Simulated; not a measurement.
Input, command and steps of a relaxation.

```yaml
crystal:
  lattice:
    - [5.913301623, 0.0, 0.0]
    - [0.0, 5.913301623, 0.0]
    - [0.0, 0.0, 5.913301623]
  atoms:
    - { symbol: Sb, position: [0.25, 0.25, 0.25] }
    - { symbol: Sb, position: [0.25, 0.75, 0.75] }
    - { symbol: Sb, position: [0.75, 0.75, 0.25] }
    - { symbol: Sb, position: [0.75, 0.25, 0.75] }
    - { symbol: Pt, position: [0.0, 0.5, 0.5] }
    - { symbol: Pt, position: [0.0, 0.5, 0.0] }
    - { symbol: Pt, position: [0.5, 0.0, 0.5] }
    - { symbol: Pt, position: [0.0, 0.0, 0.5] }
    - { symbol: Pt, position: [0.5, 0.0, 0.0] }
    - { symbol: Pt, position: [0.5, 0.5, 0.0] }
basis:
  ecutwfc: 420
kpoints:
  mp_grid: { grid: [4, 4, 4] }
hamiltonian:
  xc: pbe
scf:
  occupations: { method: gaussian, width: 0.1 }
  lower_state_search: "off"
output:
  forces: true
  stress: true
  eigenvalues: true
relax:
  adjacent_minimum: "off"
  f_tol: 0.04
  max_steps: 70
  cell: { stress_tol: 0.4 }
```

```bash
dft run input.yaml --threads 1 --pin off --max-ram 2560MiB --backend cpu --events-out ev --progress --plain --runs-dir out
```

Level of theory: DFT PBE, scalar-relativistic, plane waves, PAW.

Of 5 frames 5 are shown, positions in Å and forces in eV/Å; the SCF threshold varies from step to step. Steps run on the plane waves of an earlier cell, with a Pulay correction in the pressure. The basis is chosen afresh for the last frame, the zero of the energies, and at times for earlier ones too; energy and pressure step there, also at an unchanged geometry.

```xyz
10
Lattice="5.9133 0.0000 0.0000 0.0000 5.9133 0.0000 0.0000 0.0000 5.9133" Properties=species:S:1:pos:R:3:forces:R:3 pbc="T T T" step=1 free_energy_over_end_meV_per_atom=134.75 pressure_GPa=18.52
Sb    1.4783    1.4783    1.4783    0.0000    0.0000    0.0000
Sb    1.4783    4.4350    4.4350    0.0000    0.0000    0.0000
Sb    4.4350    4.4350    1.4783    0.0000    0.0000    0.0000
Sb    4.4350    1.4783    4.4350    0.0000    0.0000    0.0000
Pt    0.0000    2.9567    2.9567    0.0000    0.0000    0.0000
Pt    0.0000    2.9567    0.0000    0.0000    0.0000    0.0000
Pt    2.9567    0.0000    2.9567    0.0000    0.0000    0.0000
Pt    0.0000    0.0000    2.9567    0.0000    0.0000    0.0000
Pt    2.9567    0.0000    0.0000    0.0000    0.0000    0.0000
Pt    2.9567    2.9567    0.0000    0.0000    0.0000    0.0000
10
Lattice="6.1986 0.0000 0.0000 0.0000 6.1986 0.0000 0.0000 0.0000 6.1986" Properties=species:S:1:pos:R:3:forces:R:3 pbc="T T T" step=2 free_energy_over_end_meV_per_atom=4.71 pressure_GPa=-2.27
Sb    1.5497    1.5497    1.5497    0.0000    0.0000    0.0000
Sb    1.5497    4.6490    4.6490    0.0000    0.0000    0.0000
Sb    4.6490    4.6490    1.5497    0.0000    0.0000    0.0000
Sb    4.6490    1.5497    4.6490    0.0000    0.0000    0.0000
Pt    0.0000    3.0993    3.0993    0.0000    0.0000    0.0000
Pt    0.0000    3.0993    0.0000    0.0000    0.0000    0.0000
Pt    3.0993    0.0000    3.0993    0.0000    0.0000    0.0000
Pt    0.0000    0.0000    3.0993    0.0000    0.0000    0.0000
Pt    3.0993    0.0000    0.0000    0.0000    0.0000    0.0000
Pt    3.0993    3.0993    0.0000    0.0000    0.0000    0.0000
10
Lattice="6.1648 0.0000 0.0000 0.0000 6.1648 0.0000 0.0000 0.0000 6.1648" Properties=species:S:1:pos:R:3:forces:R:3 pbc="T T T" step=3 free_energy_over_end_meV_per_atom=1.12 pressure_GPa=-0.52
Sb    1.5412    1.5412    1.5412    0.0000    0.0000    0.0000
Sb    1.5412    4.6236    4.6236    0.0000    0.0000    0.0000
Sb    4.6236    4.6236    1.5412    0.0000    0.0000    0.0000
Sb    4.6236    1.5412    4.6236    0.0000    0.0000    0.0000
Pt    0.0000    3.0824    3.0824    0.0000    0.0000    0.0000
Pt    0.0000    3.0824    0.0000    0.0000    0.0000    0.0000
Pt    3.0824    0.0000    3.0824    0.0000    0.0000    0.0000
Pt    0.0000    0.0000    3.0824    0.0000    0.0000    0.0000
Pt    3.0824    0.0000    0.0000    0.0000    0.0000    0.0000
Pt    3.0824    3.0824    0.0000    0.0000    0.0000    0.0000
10
Lattice="6.1548 0.0000 0.0000 0.0000 6.1548 0.0000 0.0000 0.0000 6.1548" Properties=species:S:1:pos:R:3:forces:R:3 pbc="T T T" step=4 free_energy_over_end_meV_per_atom=0.89 pressure_GPa=0.02
Sb    1.5387    1.5387    1.5387    0.0000    0.0000    0.0000
Sb    1.5387    4.6161    4.6161    0.0000    0.0000    0.0000
Sb    4.6161    4.6161    1.5387    0.0000    0.0000    0.0000
Sb    4.6161    1.5387    4.6161    0.0000    0.0000    0.0000
Pt    0.0000    3.0774    3.0774    0.0000    0.0000    0.0000
Pt    0.0000    3.0774    0.0000    0.0000    0.0000    0.0000
Pt    3.0774    0.0000    3.0774    0.0000    0.0000    0.0000
Pt    0.0000    0.0000    3.0774    0.0000    0.0000    0.0000
Pt    3.0774    0.0000    0.0000    0.0000    0.0000    0.0000
Pt    3.0774    3.0774    0.0000    0.0000    0.0000    0.0000
10
Lattice="6.1548 0.0000 0.0000 0.0000 6.1548 0.0000 0.0000 0.0000 6.1548" Properties=species:S:1:pos:R:3:forces:R:3 pbc="T T T" step=5 free_energy_over_end_meV_per_atom=0.00 pressure_GPa=0.00
Sb    1.5387    1.5387    1.5387    0.0000    0.0000    0.0000
Sb    1.5387    4.6161    4.6161    0.0000    0.0000    0.0000
Sb    4.6161    4.6161    1.5387    0.0000    0.0000    0.0000
Sb    4.6161    1.5387    4.6161    0.0000    0.0000    0.0000
Pt    0.0000    3.0774    3.0774    0.0000    0.0000    0.0000
Pt    0.0000    3.0774    0.0000    0.0000    0.0000    0.0000
Pt    3.0774    0.0000    3.0774    0.0000    0.0000    0.0000
Pt    0.0000    0.0000    3.0774    0.0000    0.0000    0.0000
Pt    3.0774    0.0000    0.0000    0.0000    0.0000    0.0000
Pt    3.0774    3.0774    0.0000    0.0000    0.0000    0.0000
```

The start puts this composition into another compound's structure type, which needn't suit it. At the end the space group is Pn-3m (tolerance 0.05 Å).

Time: 63 s on 1 thread of Arm Neoverse V2, with other jobs on the host, peak memory 0.58 GiB.

The k mesh is coarse. Spin–orbit coupling is left out, which can shift energies with elements as heavy as these.